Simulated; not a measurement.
An added Be started as a split pair with an O atom in rutile TiO2, 73 atoms, charge +2

All numbers come from an electronic-structure code (PAW, plane waves, no spin–orbit coupling) at the single k point (¼, ¼, ¼) without its symmetry partners. The atoms were relaxed with PBEsol in a fixed cell; other functionals are single points on those atoms unless said otherwise. The valence top and gap of the host come from its small cell on a dense mesh, with the band extrema sought between the mesh points, lined up by the mean potential, PBEsol gap 1.87 eV, HSE06 gap 3.40 eV, r²SCAN gap 2.24 eV. The charge correction uses an assumed dielectric constant of 100.

Relaxed structure:

```yaml
crystal:
  lattice:
    - [9.18283, 0.00000, 0.00000]
    - [0.00000, 9.18283, 0.00000]
    - [0.00000, 0.00000, 8.81661]
  atoms:
    - { symbol: Ti, position: [0.99158, 0.99847, 0.99940] }
    - { symbol: Ti, position: [0.99876, 0.00502, 0.33207] }
    - { symbol: Ti, position: [0.01000, 0.99909, 0.67190] }
    - { symbol: Ti, position: [0.99449, 0.50316, 0.00160] }
    - { symbol: Ti, position: [0.02058, 0.49356, 0.33051] }
    - { symbol: Ti, position: [0.99423, 0.49535, 0.66809] }
    - { symbol: Ti, position: [0.50502, 0.99896, 0.99934] }
    - { symbol: Ti, position: [0.49718, 0.99207, 0.33190] }
    - { symbol: Ti, position: [0.48623, 0.99858, 0.67202] }
    - { symbol: Ti, position: [0.50217, 0.49430, 0.00120] }
    - { symbol: Ti, position: [0.47553, 0.50339, 0.33000] }
    - { symbol: Ti, position: [0.50201, 0.50251, 0.66797] }
    - { symbol: Ti, position: [0.24904, 0.23679, 0.16362] }
    - { symbol: Ti, position: [0.25406, 0.24624, 0.50329] }
    - { symbol: Ti, position: [0.24755, 0.25732, 0.83582] }
    - { symbol: Ti, position: [0.24712, 0.76014, 0.16351] }
    - { symbol: Ti, position: [0.24210, 0.75092, 0.50306] }
    - { symbol: Ti, position: [0.24887, 0.74071, 0.83564] }
    - { symbol: Ti, position: [0.74407, 0.25210, 0.16767] }
    - { symbol: Ti, position: [0.74336, 0.22695, 0.50579] }
    - { symbol: Ti, position: [0.75275, 0.25163, 0.83476] }
    - { symbol: Ti, position: [0.75238, 0.74507, 0.16801] }
    - { symbol: Ti, position: [0.75231, 0.77045, 0.50624] }
    - { symbol: Ti, position: [0.74405, 0.74587, 0.83514] }
    - { symbol: O, position: [0.15096, 0.15122, 0.99942] }
    - { symbol: O, position: [0.15128, 0.15041, 0.33512] }
    - { symbol: O, position: [0.15246, 0.15124, 0.66775] }
    - { symbol: O, position: [0.15079, 0.65057, 0.00133] }
    - { symbol: O, position: [0.15133, 0.65058, 0.33441] }
    - { symbol: O, position: [0.14539, 0.65157, 0.66634] }
    - { symbol: O, position: [0.65052, 0.15085, 0.00315] }
    - { symbol: O, position: [0.65001, 0.14927, 0.33364] }
    - { symbol: O, position: [0.64670, 0.15080, 0.67045] }
    - { symbol: O, position: [0.65191, 0.64938, 0.00197] }
    - { symbol: O, position: [0.66185, 0.63534, 0.33773] }
    - { symbol: O, position: [0.64939, 0.65580, 0.66833] }
    - { symbol: O, position: [0.34591, 0.34627, 0.00149] }
    - { symbol: O, position: [0.34455, 0.34679, 0.33457] }
    - { symbol: O, position: [0.35042, 0.34603, 0.66632] }
    - { symbol: O, position: [0.34478, 0.84645, 0.99941] }
    - { symbol: O, position: [0.34494, 0.84667, 0.33527] }
    - { symbol: O, position: [0.34402, 0.84576, 0.66767] }
    - { symbol: O, position: [0.84404, 0.34829, 0.00190] }
    - { symbol: O, position: [0.83453, 0.36189, 0.33760] }
    - { symbol: O, position: [0.84669, 0.34182, 0.66823] }
    - { symbol: O, position: [0.84561, 0.84664, 0.00330] }
    - { symbol: O, position: [0.84582, 0.84832, 0.33387] }
    - { symbol: O, position: [0.84964, 0.84649, 0.67054] }
    - { symbol: O, position: [0.09563, 0.39741, 0.16510] }
    - { symbol: O, position: [0.09730, 0.40083, 0.50265] }
    - { symbol: O, position: [0.09532, 0.40077, 0.83253] }
    - { symbol: O, position: [0.09503, 0.90234, 0.16828] }
    - { symbol: O, position: [0.09552, 0.90119, 0.50059] }
    - { symbol: O, position: [0.09623, 0.90239, 0.83653] }
    - { symbol: O, position: [0.59127, 0.39989, 0.16839] }
    - { symbol: O, position: [0.61244, 0.41297, 0.49767] }
    - { symbol: O, position: [0.59684, 0.40172, 0.83370] }
    - { symbol: O, position: [0.59507, 0.89581, 0.16969] }
    - { symbol: O, position: [0.59516, 0.90063, 0.50108] }
    - { symbol: O, position: [0.59625, 0.90158, 0.83425] }
    - { symbol: O, position: [0.40100, 0.09477, 0.16831] }
    - { symbol: O, position: [0.40069, 0.09624, 0.50064] }
    - { symbol: O, position: [0.39983, 0.09489, 0.83645] }
    - { symbol: O, position: [0.40048, 0.60001, 0.16503] }
    - { symbol: O, position: [0.39866, 0.59619, 0.50259] }
    - { symbol: O, position: [0.40096, 0.59666, 0.83277] }
    - { symbol: O, position: [0.90102, 0.10149, 0.16971] }
    - { symbol: O, position: [0.90097, 0.09688, 0.50118] }
    - { symbol: O, position: [0.89990, 0.09583, 0.83417] }
    - { symbol: O, position: [0.90494, 0.59764, 0.16807] }
    - { symbol: O, position: [0.88400, 0.58446, 0.49761] }
    - { symbol: O, position: [0.89913, 0.59558, 0.83387] }
    - { symbol: Be, position: [0.74820, 0.49863, 0.41700] }
```

Chemical potentials μ are those of reference phases of the elements at zero temperature by the same functional (the usual solids, diamond for C, grey Sn, and the molecules H2, N2, O2, F2, Cl2, Br2 and S8).

```tsv
functional	E(defect) − E(host) − Σ nμ + q·E_VBM (eV)	monopole (eV)	alignment (eV)	formation energy at E_F = VBM (eV)	moment (μB)	wall time, shared host
PBEsol	-6.30	0.09	0.21	-6.00	0 (no spin)	70 s on NVIDIA H100 (relaxation)
```

(1) Estimate the formation energy and moment that HSE06 gives on these atoms.

HSE06 one-electron levels near the gap (the ten most localised at most), from the host's valence top, not corrected for the charge's images:

```
level (eV)  spin  filling  atoms sharing it  element of the atom with most weight
     -0.25  both     2.00              46.6                                spread
      3.61  both     0.00              31.5                                spread
      3.63  both     0.00              28.8                                spread
      3.67  both     0.00              25.7                                spread
      3.68  both     0.00              26.4                                spread
```

r²SCAN one-electron levels near the gap (the ten most localised at most), from the host's valence top, not corrected for the charge's images:

| level (eV) | spin | filling | atoms sharing it | element of the atom with most weight |
| --- | --- | --- | --- | --- |
| -0.24 | both | 2.00 | 47.3 | spread |
| 2.43 | both | 0.00 | 30.1 | spread |
| 2.45 | both | 0.00 | 27.4 | spread |
| 2.48 | both | 0.00 | 19.7 | Ti |
| 2.49 | both | 0.00 | 21.2 | Ti |

All elements are taken at their own reference at once; growth conditions shift these energies, within the limits that competing phases set.

One k point and a cell of this size can leave errors of several tenths of an eV in such numbers.

Answers

(1) -8.11 eV at E_F = VBM (-8.42 eV before the monopole term 0.09 eV and the alignment 0.22 eV), moment 0 (no spin). r²SCAN gives -6.59 eV.
